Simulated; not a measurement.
Theory: DFT PBE, scalar-relativistic, plane waves, PAW. All cells share a 420 eV cutoff and Γ-centred k meshes spaced at most about 0.3 Å⁻¹ (about 0.25 or finer for metals, 2π included). No spin polarisation.

Each guess is relaxed in cell and atoms at zero pressure, on a coarse mesh first where it starts far from rest and then on a converged one. The steps can't lower the symmetry of the start, but it can rise. Energies are static (0 K, no zero-point motion).

Two unrelaxed guesses for SrLi₂CaP₂:

A.

```cif
data_structure
_symmetry_space_group_name_H-M 'P4/mmm'
_symmetry_Int_Tables_number 123
_cell_length_a 4.4238
_cell_length_b 4.4238
_cell_length_c 6.0511
_cell_angle_alpha 90.000
_cell_angle_beta 90.000
_cell_angle_gamma 90.000
_cell_volume 118.42
loop_
_atom_site_label
_atom_site_type_symbol
_atom_site_symmetry_multiplicity
_atom_site_Wyckoff_symbol
_atom_site_fract_x
_atom_site_fract_y
_atom_site_fract_z
_atom_site_occupancy
Li1 Li 1 b 0.00000 0.00000 0.50000 1
Li2 Li 1 d 0.50000 0.50000 0.50000 1
Sr1 Sr 1 c 0.50000 0.50000 0.00000 1
Ca1 Ca 1 a 0.00000 0.00000 0.00000 1
P1 P 2 f 0.00000 0.50000 0.00000 1
```

B.

```cif
data_structure
_symmetry_space_group_name_H-M 'P4/mmm'
_symmetry_Int_Tables_number 123
_cell_length_a 4.0048
_cell_length_b 4.0048
_cell_length_c 7.2583
_cell_angle_alpha 90.000
_cell_angle_beta 90.000
_cell_angle_gamma 90.000
_cell_volume 116.41
loop_
_atom_site_label
_atom_site_type_symbol
_atom_site_symmetry_multiplicity
_atom_site_Wyckoff_symbol
_atom_site_fract_x
_atom_site_fract_y
_atom_site_fract_z
_atom_site_occupancy
Li1 Li 2 f 0.00000 0.50000 0.00000 1
Sr1 Sr 1 d 0.50000 0.50000 0.50000 1
Ca1 Ca 1 c 0.50000 0.50000 0.00000 1
P1 P 2 g 0.00000 0.00000 0.24300 1
```

Question: Do they relax into the same structure? If not, which is lower?

Answer: No. A ends lower, by 171 meV/atom. A: P4/mmm at 19.7 Å³/atom → P4/mmm at 35.9 Å³/atom; B: P4/mmm at 19.4 Å³/atom → P4/mmm at 21.9 Å³/atom. Counting P atoms around Ca, Li and Sr (those within 1.25 times the shortest such distance or 1.15 times the sum of covalent radii; the shortest distance is added where it is long for a bond), the end of A has Sr 4, Li 8 from 4.4 Å, Ca 4 and the end of B has Sr 8 from 3.7 Å, Li 4, Ca 8 from 3.5 Å. End of A. Conventional cell: a = 5.714 Å, c = 6.597 Å. Li on its first site has 2 Ca at 3.30 Å; Sr has 4 P at 2.86 Å, 2 Li at 3.30 Å and 4 Ca at 4.04 Å; Ca is surrounded by 4 P at 2.86 Å, 2 Li at 3.30 Å and 4 Sr at 4.04 Å; around P lie 2 Ca at 2.86 Å and 2 Sr at 2.86 Å; 1 more site not described. End of B. Conventional cell: a = 4.445 Å, c = 6.653 Å. Li has 2 Ca at 2.22 Å and 4 P at 2.66 Å; Sr has 2 Ca at 3.33 Å and 8 P at 3.66 Å; around Ca lie 4 Li at 2.22 Å, 2 Sr at 3.33 Å and 8 P at 3.46 Å; P has 4 Li at 2.66 Å, 1 P at 2.91 Å, 4 Ca at 3.46 Å and 4 Sr at 3.66 Å.

Ends held by symmetry can be saddle points.
